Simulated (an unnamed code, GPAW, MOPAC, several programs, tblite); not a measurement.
**PBi (buckled honeycomb monolayer) from semi-empirical methods to plane-wave DFT**

A free-standing buckled honeycomb monolayer of PBi, relaxed with r2SCAN in the unnamed code, was computed with several methods. The sheet's in-plane cell has a = 3.852 Å, b = 3.852 Å (γ = 120.0°), and its outermost atoms lie 1.46 Å apart along the normal. P is surrounded by 3 Bi at 2.66 Å; Bi is surrounded by 3 P at 2.66 Å. Note: simulated data, non-magnetic, for a generated structure that need not be the stable one.

```cif
data_structure
_symmetry_space_group_name_H-M 'P 1'
_symmetry_Int_Tables_number 1
_cell_length_a 3.8523
_cell_length_b 3.8523
_cell_length_c 26.5857
_cell_angle_alpha 90.000
_cell_angle_beta 90.000
_cell_angle_gamma 120.000
_cell_volume 341.67
loop_
_atom_site_label
_atom_site_type_symbol
_atom_site_fract_x
_atom_site_fract_y
_atom_site_fract_z
_atom_site_occupancy
P1 P 0.33333 0.66667 0.31843 1
Bi1 Bi 0.66667 0.33333 0.37340 1
```
The sheet repeats along a and b alone.

Gaps and times are for a single point on this cell. Times are rough, from shared hosts (Arm Neoverse N1), and each method has its own mesh and cell size. PM7 (MOPAC): levels, charges or heat of formation failed a check of plausibility, so no values are given. PM6 (MOPAC), PM7 (MOPAC), GFN1-xTB (tblite), GFN2-xTB (tblite) treat a cluster of cells at its zone centre, which samples few k points: where these miss a band edge, the gap comes out too large for that reason alone. Gaps from k meshes are read at a limited set of points (mesh, symmetry points, PBE's band edges), so each method's own least gap may be somewhat smaller. xTB and the PM methods were fitted mostly to molecules, and can miss a solid's gap by electronvolts. Minimal bases can be far off for gaps. GLLB-SC's gap includes the derivative discontinuity. d marks a direct gap, i an indirect one (no mark: not told apart), a dash a value that wasn't computed or didn't pass its checks.

```csv
method,kind,gap (eV),atoms computed,processor time
PM6 (MOPAC),semi-empirical,5.22,18,
GFN1-xTB (tblite),tight binding,3.11,18,
GFN2-xTB (tblite),tight binding,2.72,18,
PM7 (MOPAC),semi-empirical,–,18,
light PBE (260 eV and a coarse mesh),light plane-wave,1.50 d,2,5.8 s
PBE/single zeta (GPAW),small basis,1.25 i,2,
PBE,semilocal,1.51 d,2,23 s
r2SCAN,semilocal,1.85 i,2,64 s
GLLB-SC (GPAW),model potential,–,2,
```

Against r2SCAN (1.85 eV) and with closed or daggered gaps left aside, the nearest gap at the points sampled is that of PBE (-0.34 eV) and the farthest that of PM6 (MOPAC) (+3.37 eV). r2SCAN is only a yardstick of convenience: semilocal gaps usually lie below measured ones, which GLLB-SC and hybrids aim to mend.

Spin-orbit coupling is left out; in compounds of Pb, Bi, Tl or Hg it can lower a gap by up to about 1 eV, split its edges or invert the bands.
